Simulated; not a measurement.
# Cd, diamond: geometry optimisation

Computed with DFT, RPBE, plane waves (420 eV) with PAW, scalar-relativistic. The PAW files were generated under PBE, with cores re-solved for the functional.

k-point mesh 9×9×9, Fermi-Dirac smearing 0.1 eV, no spin polarisation. Cell and atoms relax.

Starting structure:

```cif
data_structure
_symmetry_space_group_name_H-M 'P 1'
_symmetry_Int_Tables_number 1
_cell_length_a 4.3519
_cell_length_b 4.3519
_cell_length_c 4.3519
_cell_angle_alpha 60.000
_cell_angle_beta 60.000
_cell_angle_gamma 60.000
_cell_volume 58.28
loop_
_atom_site_label
_atom_site_type_symbol
_atom_site_fract_x
_atom_site_fract_y
_atom_site_fract_z
_atom_site_occupancy
Cd1 Cd 0.12500 0.12500 0.12500 1
Cd2 Cd 0.87500 0.87500 0.87500 1
```

Question: The pressure at the start is 9.7 GPa. By how much does the volume change?

Answer: From 29.14 to 42.45 Å³ per atom, 45.7 %. The final cell has a = 6.977 Å.

Question: How much energy does the relaxation gain?

Answer: 249.8 meV per atom.

Timing: the RPBE relaxation behind this (2 atoms in its input) needed 9.4 s of wall time on 2 threads (processor not recorded). The program was a development build.
